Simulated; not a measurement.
# GdTl3 in the AuCu3-type structure

The computed numbers are results of PBEsol, scalar-relativistic (collinear spin) in a plane-wave PAW code at 420 eV, Γ-centred 8×8×8 mesh, 0.05 eV Gaussian smearing; PAW files: the program's generated set soft_2.

```
CELL_PARAMETERS angstrom
4.69332 0.00000 0.00000
0.00000 4.69332 0.00000
0.00000 0.00000 4.69332
ATOMIC_POSITIONS crystal
Gd 0.00000 0.00000 0.00000
Tl 0.00000 0.50000 0.50000
Tl 0.50000 0.50000 0.00000
Tl 0.50000 0.00000 0.50000
```

The start was a prototype's sites filled with these elements; the Crystallography Open Database holds the compound in this structure.

Magnetic state: ferromagnetic, site spin moments Gd 6.97 μB.

The run above is the reference. The same cell was run again with other input settings; several of them aren't fit for production, so the rows show the settings' effect and aren't properties of the material.

```tsv
keys changed	outcome	ΔE (meV/atom)	P (GPa)	gap on the mesh (eV)	cell moment (μB)	largest force component (eV/Å)	SCF iterations	rough core-seconds	new warnings
none (reference)	converged	0.0	0.0	metal	6.99	0.000	–	–	–
hamiltonian.hubbard: {"sites": [{"species": "Gd", "l": "f", "u_eff": 8.0}], "double_counting": "fll"}; scf.initial_density.chi_scale: 0.3	converged	–	0.0	metal	7.22	0.000	10	50	filled band counts differ across k points
scf.algorithm: "density_mixing"	converged	0.0	0.0	metal	6.99	0.000	11	50	–
```

ΔE is the energy with the smearing extrapolated to zero. It is left out where the change alters the Hamiltonian or the spin treatment. The varied runs start from atomic densities (corrected by the program's trained start where that serves), with the default search for lower states unless a row changes it, while the reference went on from a saved state, so a magnet may end in another state whatever the setting.

(1) What happens with these changes: hamiltonian.xc: "pbesol" → "pbe"; scf.mixing.preconditioner: "kerker_dos"; hamiltonian.dispersion: "d3bj"?

(2) What happens with these changes: scf.occupations.method: "gaussian" → "fermi_dirac"; scf.occupations.width: 0.05 → 0.1; scf.algorithm: "direct_min"; scf.n_extra_bands: 2?

Answers:

(1) outcome converged, P (GPa) 1.1, gap on the mesh (eV) metal, cell moment (μB) 7.00, largest force component (eV/Å) 0.000, SCF iterations 11, rough core-seconds 40.

(2) outcome refused, SCF iterations 0, rough core-seconds 0.4. Message: inconsistent input (scf.n_extra_bands): n_bands = 31 cannot host the net starting moment |Σ_I m_I| = 7.0000 μB: with N_el = 57 the majority spin channel must hold (N_el + |M|)/2 = 32.0000 electrons at no more than one per band — at least 32 bands (31 bands cap the reachable moment at 2·n_bands − N_el = 5.0000 μB); …

In «hamiltonian.xc: "pbesol" → "pbe"; scf.mixing.preconditioner: "kerker_dos"; hamiltonian.dispersion: "d3bj"» the pressure rises though a dispersion correction pulls inward, so the other changes outweigh it.

1 further run (cut off, refused for memory, with changed atoms or starts, or in doubt) is left out.

Of the reference: Without a U the 4f levels of Gd lie too near the Fermi level, so their share of the states there, and what hangs on it, is overstated. Scalar-relativistic only: spin–orbit splittings of the heavy atoms' levels are missing. Site moments are of spin, integrated over atomic spheres. Only parallel moments were tried, so the real magnetic order may be another.

Hardware used for the timed runs behind this: 4 threads of Arm Neoverse N1. The machines were shared with other jobs. The program was a development build.
